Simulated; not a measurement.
The system is MoP.

```
CELL_PARAMETERS angstrom
0.00000 2.65266 2.65266
2.65266 0.00000 2.65266
2.65266 2.65266 0.00000
ATOMIC_POSITIONS crystal
Mo 0.50000 0.50000 0.50000
P 0.00000 0.00000 0.00000
```

The cell was built by a generator and needn't be a form met in nature.

| Item | Value |
| --- | --- |
| Program | unnamed code |
| Task | relaxation of cell and atoms |
| Functional | HSE03 |
| Potentials or basis | built-in PAW |
| Cutoff | 420 eV (not typed: the program's choice for these potentials) |
| k mesh | 5 × 5 × 5 |
| Occupations | fermi-dirac, width 0.05 eV |
| Spin | no spin polarisation |

At the start: volume 18.67 Å³/atom.

**Question.** How do energy, volume and symmetry change on relaxing?

**Answer.** It ends after 6 steps and the volume is 14.82 Å³/atom (-20.6 %); space group Fm-3m (No. 225, to 0.05 Å).

The path:
```tsv
step	energy change (eV)	largest force (eV/Å)	volume (Å³)
1	0.0000	0.0000	37.33
2	-0.7372	0.0000	32.13
3	-0.8190	0.0000	28.38
4	-0.8555	0.0000	29.73
5	-0.8558	0.0000	29.63
6	-0.8547	0.0000	29.63
```

Final structure:
```
CELL_PARAMETERS angstrom
0.00000 2.45615 2.45615
2.45615 0.00000 2.45615
2.45615 2.45615 0.00000
ATOMIC_POSITIONS crystal
Mo 0.50000 0.50000 0.50000
P 0.00000 0.00000 0.00000
```

Caveat: the k mesh is coarse (spacing up to 0.41 Å⁻¹), so the values aren't converged, least of all with exact exchange; the volume moved by over 15 %; the plane-wave basis is chosen anew once the cell has moved, so the energies of steps on either side of that aren't comparable; the PAW data sets come from PBE, with cores solved anew for the run's functional, which leaves a small shift of forces and pressure.

A run of the HSE03 cell relaxation behind this (2 atoms in its input) needed 82 s (wall time) on 2 threads of Intel Xeon Platinum 8259CL (Skylake/Cascade Lake), with a peak memory of 0.82 GiB. Launch command: `dft run input.yaml --threads 2 --pin off --max-ram 5632MiB --backend cpu --events-out ev --progress --plain --runs-dir out`. The host was shared, and the program was a development build.
